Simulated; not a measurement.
## Trial structures of LuSb: starts and ends

All numbers below come from DFT PBE, scalar-relativistic, plane waves, PAW. All cells share a 420 eV cutoff and Γ-centred k meshes spaced at most about 0.3 Å⁻¹ (about 0.25 or finer for metals, 2π included). No spin polarisation in the final relaxations.

Each guess was relaxed in cell and atoms at zero pressure, within the symmetry of its start. All energies are static (0 K, no zero-point motion). Coordination counts Sb atoms around Lu (those within 1.25 times the shortest such distance or 1.15 times the sum of covalent radii; a plus sign parts nearer from farther groups).

| guess | made from | start group | V start (Å³/atom) | end group | V end (Å³/atom) | coordination at the end | gap on mesh (eV) | E over the lowest end (meV/atom) |
| --- | --- | --- | --- | --- | --- | --- | --- | --- |
| 1 | FeSe type | P4/nmm | 26.6 | ? | ? | ? | ? | ? |
| 2 | random cell | F-43m | 31.2 | F-43m (zinc blende) | 40.0 | Lu 4 | 1.57 | 247 |
| 3 | CaLa type | P-6m2 | 35.8 | P-6m2 (tungsten carbide) | 29.3 | Lu 6 | 0 | 0 |
| 4 | GdAg type | Pm-3m | 27.3 | Pm-3m (caesium chloride) | 26.2 | Lu 8 | 0 | 105 |
| 5 | EuPb type | P4/mmm | 28.1 | P4/mmm (tetragonally distorted caesium chloride) | 25.7 | Lu 8 | 0 | 81 |
| 6 | MnAu type | P4/mmm | 27.3 | P4/mmm (tetragonally distorted caesium chloride) | 26.2 | Lu 8 | 0 | 105 |

Guess 1 as it starts:

```
Lu Sb
1.0
     4.17549    0.00000    0.00000
     0.00000    4.17549    0.00000
     0.00000    0.00000    6.11048
Lu Sb
2 2
Cartesian
  0.0000 0.0000 0.0000
  2.0877 2.0877 0.0000
  0.0000 2.0877 1.6209
  2.0877 0.0000 4.4896
```

Question: Fill in the missing row: what does this guess relax into, and where does it rank?

Answer: It ends in space group P4/nmm (No. 129), with a = 5.551 Å, c = 3.412 Å, 26.3 Å³/atom and no gap. It lies 56 meV/atom over the lowest end, above guess 3 and below guess 5. Counting Sb atoms around Lu, this end has Lu 4+4 and the lowest (guess 3) has Lu 6.

```
Lu Sb
1.0
     5.55097    0.00000    0.00000
     0.00000    5.55097    0.00000
     0.00000    0.00000    3.41151
Lu Sb
2 2
Direct
  0.00000 0.00000 0.00000
  0.50000 0.50000 0.00000
  0.00000 0.50000 0.39607
  0.50000 0.00000 0.60393
```

The zero of energy is the elements' standard structures at the same level; no fitted shifts are applied.

Question: Is the lowest end bound against the elements?

Answer: Yes: its formation energy is −0.76 eV/atom. A negative formation energy is needed for stability but isn't enough: competing phases decide.

The k mesh leaves some 4 meV/atom of noise in the energy of each metallic cell. These runs have no spin–orbit coupling, which can matter for Sb. Kohn–Sham gaps at this level usually fall short of measured ones. The missing spin–orbit coupling can work the other way here. The zero gap of P-6m2 may come from the functional, which often closes small gaps, or the cell may be a true semimetal. Cells relaxed within their symmetry can be saddle points. A lower structure may well exist outside this small set. Some types were kept out of the candidates beforehand, so the set may lack a known form.

Cost: 6 of the runs behind this (PBE cell relaxation; inputs of 2 to 4 atoms) took 21 s to 6 min of wall time each (median 2.3 min), on one thread of Arm Neoverse V2. Launch command: `dft run input.yaml --threads 1 --pin off --max-ram 2560MiB --backend cpu --events-out ev --progress --plain --runs-dir out`. The hosts were shared, so the times are rough. The program was a development build.
